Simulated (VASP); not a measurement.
# BaO in VASP: a series of runs

Runs on BaO. Level: PBE. Tasks: relaxation of the atoms.

All numbers are computed with VASP 6.6.1; they aren't measurements. Logs are shortened: lines on timing, memory, paths and dates and some standing lists are left out, and cuts for length are marked.

### 1 The slab as given

The cell holds a slab with vacuum, 8 atoms: a = 3.903 Å, b = 3.903 Å, c = 22.280 Å, α = 90.00°, β = 90.00°, γ = 90.00°.

The cell was built by a generator and needn't be a form met in nature.

### 2 Relaxation of the atoms, PBE

Input file INCAR:

```
SYSTEM = BaO
PREC = Accurate
ENCUT = 520
EDIFF = 1E-6
ISMEAR = 0
SIGMA = 0.03
LREAL = .FALSE.
LASPH = .TRUE.
NELM = 120
ALGO = Normal
ISIF = 2
LWAVE = .FALSE.
LCHARG = .FALSE.
LDIPOL = .TRUE.
IDIPOL = 3
DIPOL = 0.5 0.5 0.500
GGA = PE
IBRION = 2
NSW = 90
EDIFFG = -0.01
KPAR = 2
```

Input file KPOINTS:

```
regular mesh
0
G
  7 7 1
  0 0 0
```

Input file POSCAR:

```
BaO
1.0
    3.9032294000      0.0000000000      0.0000000000
    0.0000000000      3.9032294000      0.0000000000
    0.0000000000      0.0000000000     22.2800000000
Ba O
4 4
Direct
    0.0000000000      0.0000000000      0.3141831200
    0.5000000000      0.5000000000      0.4380610400
    1.0000000000      1.0000000000      0.5619389600
    0.5000000000      0.5000000000      0.6858168800
    0.5000000000      0.5000000000      0.3141831200
    0.0000000000      1.0000000000      0.4380610400
    0.5000000000      0.5000000000      0.5619389600
    0.0000000000      1.0000000000      0.6858168800
```

Potentials or basis: VASP PAW PBE potentials, release 64 (Ba_sv, O).

On the command line:

```console
$ cat potpaw_PBE.64/Ba_sv/POTCAR potpaw_PBE.64/O/POTCAR > POTCAR
$ mpirun -np 2 vasp_std > vasp.out
```

OUTCAR:

```text
SYSTEM = BaO
   PREC = Accurate
   ENCUT = 520
   EDIFF = 1E-6
   ISMEAR = 0
   LREAL = .FALSE.
   LASPH = .TRUE.
   NELM = 120
   ISIF = 2
   GGA = PE
   IBRION = 2
   NSW = 90
   EDIFFG = -0.01

 ion  position               nearest neighbor table
   1  0.000  0.000  0.314-   5 2.76   5 2.76   5 2.76   5 2.76   6 2.76   2 3.90   2 3.90   2 3.90
                             2 3.90
   2  0.500  0.500  0.438-   6 2.76   6 2.76   6 2.76   6 2.76   7 2.76   5 2.76   3 3.90   3 3.90
                             1 3.90   3 3.90   1 3.90   1 3.90   3 3.90   1 3.90
   3  0.000  0.000  0.562-   7 2.76   7 2.76   7 2.76   7 2.76   8 2.76   6 2.76   4 3.90   4 3.90
                             2 3.90   4 3.90   2 3.90   2 3.90   4 3.90   2 3.90
   4  0.500  0.500  0.686-   8 2.76   8 2.76   8 2.76   8 2.76   7 2.76   3 3.90   3 3.90   3 3.90
                             3 3.90
   5  0.500  0.500  0.314-   1 2.76   1 2.76   1 2.76   1 2.76   2 2.76
   6  0.000  0.000  0.438-   2 2.76   2 2.76   2 2.76   2 2.76   3 2.76   1 2.76
   7  0.500  0.500  0.562-   3 2.76   3 2.76   3 2.76   3 2.76   4 2.76   2 2.76
   8  0.000  0.000  0.686-   4 2.76   4 2.76   4 2.76   4 2.76   3 2.76

  LATTYP: Found a simple tetragonal cell.
 ALAT       =     3.9032294000
 C/A-ratio  =     5.7080939183

  Lattice vectors:

 A1 = (   3.9032294000,   0.0000000000,   0.0000000000)
 A2 = (   0.0000000000,   3.9032294000,   0.0000000000)
 A3 = (   0.0000000000,   0.0000000000,  22.2800000000)

Analysis of symmetry for initial positions (statically):
=====================================================================
 Subroutine PRICEL returns:
 Original cell was already a primitive cell.

 Routine SETGRP: Setting up the symmetry group for a
 simple tetragonal supercell.

 Subroutine GETGRP returns: Found 16 space group operations
 (whereof  8 operations were pure point group operations)
 out of a pool of 16 trial point group operations.

The static configuration has the point symmetry C_4v.
 The point group associated with its full space group is D_4h.

Analysis of symmetry for dynamics (positions and initial velocities):
=====================================================================
 Subroutine PRICEL returns:
 Original cell was already a primitive cell.

 Routine SETGRP: Setting up the symmetry group for a
 simple tetragonal supercell.

 Subroutine GETGRP returns: Found 16 space group operations
 (whereof  8 operations were pure point group operations)
 out of a pool of 16 trial point group operations.

The dynamic configuration has the point symmetry C_4v.
 The point group associated with its full space group is D_4h.

 Subroutine INISYM returns: Found 16 space group operations
 (whereof  8 operations are pure point group operations),
 and found     1 'primitive' translations

----------------------------------------------------------------------------------------

                                     Primitive cell

  volume of cell :     339.4403

  direct lattice vectors                    reciprocal lattice vectors
     3.903229400  0.000000000  0.000000000     0.256198111  0.000000000  0.000000000
     0.000000000  3.903229400  0.000000000     0.000000000  0.256198111  0.000000000
     0.000000000  0.000000000 22.280000000     0.000000000  0.000000000  0.044883303

  length of vectors
     3.903229400  3.903229400 22.280000000     0.256198111  0.256198111  0.044883303

  position of ions in fractional coordinates (direct lattice)
     0.000000000  0.000000000  0.314183120
     0.500000000  0.500000000  0.438061040
     0.000000000  0.000000000  0.561938960
     0.500000000  0.500000000  0.685816880
     0.500000000  0.500000000  0.314183120
     0.000000000  0.000000000  0.438061040
     0.500000000  0.500000000  0.561938960
     0.000000000  0.000000000  0.685816880

  ion indices of the primitive-cell ions
   primitive index   ion index
[... 50 lines left out ...]
   dimension x,y,z NGX =    30 NGY =   30 NGZ =  168
   dimension x,y,z NGXF=    60 NGYF=   60 NGZF=  336
   ions per type =               4   4
   NGX,Y,Z   is equivalent  to a cutoff of  12.78, 12.78, 12.54 a.u.
   NGXF,Y,Z  is equivalent  to a cutoff of  25.56, 25.56, 25.07 a.u.
 SYSTEM =  BaO
   PREC   = accura    normal or accurate (medium, high low for compatibility)
   ISTART =      0    job   : 0-new  1-cont  2-samecut
   ICHARG =      2    charge: 1-file 2-atom 10-const
   ISPIN  =      1    spin polarized calculation?
   LNONCOLLINEAR =      F non collinear calculations
   LSORBIT =      F    spin-orbit coupling
   LASPH  =      T    aspherical Exc in radial PAW
   ENCUT  =  520.0 eV  38.22 Ry    6.18 a.u.   7.26  7.26 41.43*2*pi/ulx,y,z
   NELM   =    120;   NELMIN=  2; NELMDL= -5     # of ELM steps
   EDIFF  = 0.1E-05   stopping-criterion for ELM
   LREAL  =      F    real-space projection
   EDIFFG = -.1E-01   stopping-criterion for IOM
   NSW    =     90    number of steps for IOM
   IBRION =      2    ionic relax: 0-MD 1-quasi-New 2-CG
   NFREE  =      1    steps in history (QN), initial steepest desc. (CG)
   ISIF   =      2    stress and relaxation
   ISYM   =      2    0-nonsym 1-usesym 2-fastsym
   POTIM  = 0.5000    time-step for ionic-motion
   TEBEG  =    0.0;   TEEND  =   0.0 temperature during run
   PSTRESS=    0.0 pullay stress
   NELECT =      64.0000    total number of electrons
   NUPDOWN=      -1.0000    fix difference up-down
   EMIN   =  10.00;   EMAX   =-10.00  energy-range for DOS
   EFERMI =   0.00;   METHOD = LEGACY
   ISMEAR =     0;   SIGMA  =   0.03  broadening in eV -4-tet -1-fermi 0-gaus
   EFERMI_NEDOS =   21; number of points for ismear=-14 and -15
   IALGO  =     38    algorithm
   IMIX   =      4    mixing-type and parameters
     AMIX     =   0.40;   BMIX     =  1.00
     AMIX_MAG =   1.60;   BMIX_MAG =  1.00
  volume/ion in A,a.u.               =      42.43       286.33
  Fermi-wavevector in a.u.,A,eV,Ry     =   0.938744  1.773968 11.989995  0.881240
  Thomas-Fermi vector in A             =   2.065986
   LORBIT       =      0    0 simple, 1 ext, 2 COOP (PROOUT), +10 PAW based schemes
   GGA     = PE    functional components
   LHFCALC =     F    Hartree Fock is set to
   AEXX    =    0.0000 exact exchange contribution
   IVDW    =     0    specifies the selected vdW correction
   LEPSILON=     F    determine dielectric tensor
   LRPA    =     F    only Hartree local field effects (RPA)
 conjugate gradient relaxation of ions
 non-spin polarized calculation
 Gauss-broadening in eV      SIGMA  =   0.03
  energy-cutoff  :      520.00
  volume of cell :      339.44
 maximum number of plane-waves:      9170
 NGX is ok and might be reduce to    30
   NGX = 15   NGY = 15   NGZ = 83

--------------------------------------- Ionic step        1  -------------------------------------------

 number of electron      64.0000017 magnetization

 Free energy of the ion-electron system (eV)
  ---------------------------------------------------
  ext. energy  EPLUGINS =         0.00000000
  ---------------------------------------------------
  free energy    TOTEN  =       -46.52709871 eV

  energy without entropy =      -46.52709871  energy(sigma->0) =      -46.52709871

------------------------ aborting loop because EDIFF is reached ----------------------------------------

  FORCE on cell =-STRESS in cart. coord.  units (eV):
  Direction    XX          YY          ZZ          XY          YZ          ZX
  --------------------------------------------------------------------------------------
  -------------------------------------------------------------------------------------
  Total        0.9519708      0.9519708      1.0075944      0.0000000      0.0000000     -0.0000000
  in kB        4.4933566      4.4933566      4.7559030      0.0000000      0.0000000     -0.0000000
  external PRESSURE =       4.5808721 kB  Pullay stress =       0.0000000 kB
[... 107 lines left out ...]
  FREE ENERGIE OF THE ION-ELECTRON SYSTEM (eV)
  ---------------------------------------------------
  free  energy   TOTEN  =       -46.6141056071 eV

  energy  without entropy=      -46.6141056071  energy(sigma->0) =      -46.61410561

[... ionic steps 4 to 12 ...]

--------------------------------------- Ionic step       13  -------------------------------------------

 number of electron      64.0000019 magnetization

 dipolmoment           0.000000      0.000000      0.000000 electrons x Angstroem

------------------------ aborting loop because EDIFF is reached ----------------------------------------

  FORCE on cell =-STRESS in cart. coord.  units (eV):
  Direction    XX          YY          ZZ          XY          YZ          ZX
  --------------------------------------------------------------------------------------
  -------------------------------------------------------------------------------------
  Total        0.3159430      0.3159430      0.0252163      0.0000000      0.0000000      0.0000000
  in kB        1.4912691      1.4912691      0.1190224      0.0000000      0.0000000      0.0000000
  external PRESSURE =       1.0338535 kB  Pullay stress =       0.0000000 kB
[... 71 lines left out ...]
--------------------------------------- Ionic step       15  -------------------------------------------

 number of electron      64.0000012 magnetization

 dipolmoment           0.000000      0.000000     -0.000000 electrons x Angstroem

 Free energy of the ion-electron system (eV)
  ---------------------------------------------------
  ext. energy  EPLUGINS =         0.00000000
  ---------------------------------------------------
  free energy    TOTEN  =       -46.67110108 eV

  energy without entropy =      -46.67110108  energy(sigma->0) =      -46.67110108

 E-fermi :  -0.3462     XC(G=0):  -5.4620

 val. band max:       -0.5607568736   @ k =   0.4286   0.4286   0.0000
 cond. band min:       1.3297548119   @ k =   0.0000   0.0000   0.0000
 fundamental gap:      1.8905116854
 Fermi energy:        -0.3462148388

 k-point     1 :       0.0000    0.0000    0.0000
  band No.  band energies     occupation
      1     -26.5850      2.00000
      2     -26.5774      2.00000
      3     -26.2998      2.00000
      4     -26.1845      2.00000
      5     -15.7975      2.00000
      6     -15.7304      2.00000
[... 399 lines left out ...]
     37       4.0546      0.00000
     38       4.2242      0.00000

------------------------ aborting loop because EDIFF is reached ----------------------------------------

 vacuum level on the upper side and lower side of the slab       (xc-potential included)        -0.356        -0.356

  FORCE on cell =-STRESS in cart. coord.  units (eV):
  Direction    XX          YY          ZZ          XY          YZ          ZX
  --------------------------------------------------------------------------------------
  -------------------------------------------------------------------------------------
  Total        0.2381065      0.2381065     -0.1233418      0.0000000      0.0000000      0.0000000
  in kB        1.1238764      1.1238764     -0.5821804      0.0000000      0.0000000      0.0000000
  external PRESSURE =       0.5551908 kB  Pullay stress =       0.0000000 kB
[... 23 lines left out ...]
  FREE ENERGIE OF THE ION-ELECTRON SYSTEM (eV)
  ---------------------------------------------------
  free  energy   TOTEN  =       -46.6711010753 eV

  energy  without entropy=      -46.6711010753  energy(sigma->0) =      -46.67110108

 reached required accuracy - stopping structural energy minimisation

 vacuum level on the upper side and lower side of the slab         2.032         2.032
```

It took 27 min on 2 MPI ranks of Intel Xeon Platinum 8375C at 2.90GHz (Ice Lake), shared host; peak memory 0.46 GiB.

Results:

```
Free energy                  : -46.6711 eV
Energy gained by relaxing    : 18.0 meV/atom
Ionic steps                  : 15
Largest force after relaxing : 0.007 eV/Å
Band gap on the k mesh       : 1.89 eV, indirect (least direct gap 2.00 eV)
```

Forces on the atoms (eV/Å):
```
Ba   0.000  0.000  0.006
Ba   0.000  0.000 -0.003
Ba   0.000  0.000  0.003
Ba   0.000  0.000 -0.006
O    0.000  0.000  0.002
O    0.000  0.000 -0.007
O    0.000  0.000  0.007
O    0.000  0.000 -0.002
```

The path:
| step | energy change (eV) | largest force (eV/Å) | pressure (GPa) |
| --- | --- | --- | --- |
| 1 | 0.0000 | 0.4896 | 0.46 |
| 2 | -0.0464 | 0.3200 | 0.38 |
| 3 | -0.0870 | 0.4126 | 0.19 |
| 4 | -0.1109 | 0.2910 | 0.15 |
| 5 | -0.1292 | 0.2823 | 0.05 |
| 6 | -0.1403 | 0.1067 | 0.19 |
| 7 | -0.1409 | 0.0551 | 0.24 |
| 8 | -0.1418 | 0.0548 | 0.22 |
| 9 | -0.1418 | 0.0612 | 0.22 |
| 10 | -0.1426 | 0.0368 | 0.18 |
| 11 | -0.1432 | 0.0234 | 0.13 |
| 12 | -0.1432 | 0.0237 | 0.12 |
| 13 | -0.1435 | 0.0244 | 0.10 |
| 14 | -0.1439 | 0.0265 | 0.06 |
| 15 | -0.1440 | 0.0075 | 0.06 |

Final structure:
```cif
data_structure
_symmetry_space_group_name_H-M 'P 1'
_symmetry_Int_Tables_number 1
_cell_length_a 3.9032
_cell_length_b 3.9032
_cell_length_c 22.2800
_cell_angle_alpha 90.000
_cell_angle_beta 90.000
_cell_angle_gamma 90.000
_cell_volume 339.44
loop_
_atom_site_label
_atom_site_type_symbol
_atom_site_fract_x
_atom_site_fract_y
_atom_site_fract_z
_atom_site_occupancy
Ba1 Ba 0.00000 0.00000 0.30950 1
Ba2 Ba 0.50000 0.50000 0.43491 1
Ba3 Ba 0.00000 0.00000 0.56509 1
Ba4 Ba 0.50000 0.50000 0.69050 1
O1 O 0.50000 0.50000 0.31714 1
O2 O 0.00000 0.00000 0.42905 1
O3 O 0.50000 0.50000 0.57095 1
O4 O 0.00000 0.00000 0.68286 1
```

Caveat: spin-orbit coupling is left out, which moves the levels of the heavy elements.

### 3 Relaxation of the atoms, PBE

Input file INCAR:

```
PREC = Accurate ; ENCUT = 520
EDIFF = 1E-6 ; ISMEAR = 0
SIGMA = 0.03 ; LREAL = F
LASPH = T ; NELM = 120
ALGO = Normal ; ISIF = 2
LWAVE = F ; LCHARG = F
LDIPOL = T ; IDIPOL = 3
DIPOL = 0.5 0.5 0.500 ; GGA = PE
IBRION = 2 ; NSW = 90
EDIFFG = -0.01 ; KPAR = 2
```

Input file KPOINTS:

```
regular mesh
0
Gamma
  7 7 1
```

POSCAR is that of step 2.

Potentials or basis: VASP PAW PBE potentials, release 64 (Ba_sv, O).

On the command line:

```console
$ cat potpaw_PBE.64/Ba_sv/POTCAR potpaw_PBE.64/O/POTCAR > POTCAR
$ mpirun -np 2 vasp_std > vasp.out
```

Wall time 14 min (2 MPI ranks of AMD EPYC 7R43 (Zen 3), shared host); peak memory 0.43 GiB.

The run converged. Its results:

| Item | Value |
| --- | --- |
| Free energy | -46.6711 eV |
| Energy gained by relaxing | 18.0 meV/atom |
| Ionic steps | 15 |
| Largest force after relaxing | 0.007 eV/Å |
| Band gap on the k mesh | 1.89 eV, indirect (least direct gap 2.00 eV) |

Forces on the atoms (eV/Å):
```
Ba   0.000  0.000  0.006
Ba   0.000  0.000 -0.003
Ba   0.000  0.000  0.003
Ba   0.000  0.000 -0.006
O    0.000  0.000  0.002
O    0.000  0.000 -0.007
O    0.000  0.000  0.007
O    0.000  0.000 -0.002
```

Step by step:
```tsv
step	energy change (eV)	largest force (eV/Å)	pressure (GPa)
1	0.0000	0.4896	0.46
2	-0.0464	0.3200	0.38
3	-0.0870	0.4126	0.19
4	-0.1109	0.2910	0.15
5	-0.1292	0.2823	0.05
6	-0.1403	0.1067	0.19
7	-0.1409	0.0551	0.24
8	-0.1418	0.0548	0.22
9	-0.1418	0.0612	0.22
10	-0.1426	0.0368	0.18
11	-0.1432	0.0234	0.13
12	-0.1432	0.0237	0.12
13	-0.1435	0.0244	0.10
14	-0.1439	0.0265	0.06
15	-0.1440	0.0075	0.06
```

Final structure:
```
Ba O
1.0
     3.90323    0.00000    0.00000
     0.00000    3.90323    0.00000
     0.00000    0.00000   22.28000
Ba O
4 4
Direct
  0.00000 0.00000 0.30950
  0.50000 0.50000 0.43491
  0.00000 0.00000 0.56509
  0.50000 0.50000 0.69050
  0.50000 0.50000 0.31714
  0.00000 0.00000 0.42905
  0.50000 0.50000 0.57095
  0.00000 0.00000 0.68286
```

Levels at points of the mesh, in eV from the valence-band top:
```tsv
k point	band 30	band 31	band 32	band 33	band 34	band 35
(0.00, 0.00, 0.00)	-0.12	-0.11	-0.11	1.89	2.11	2.30
```

Caveat: spin-orbit coupling is left out, which moves the levels of the heavy elements.
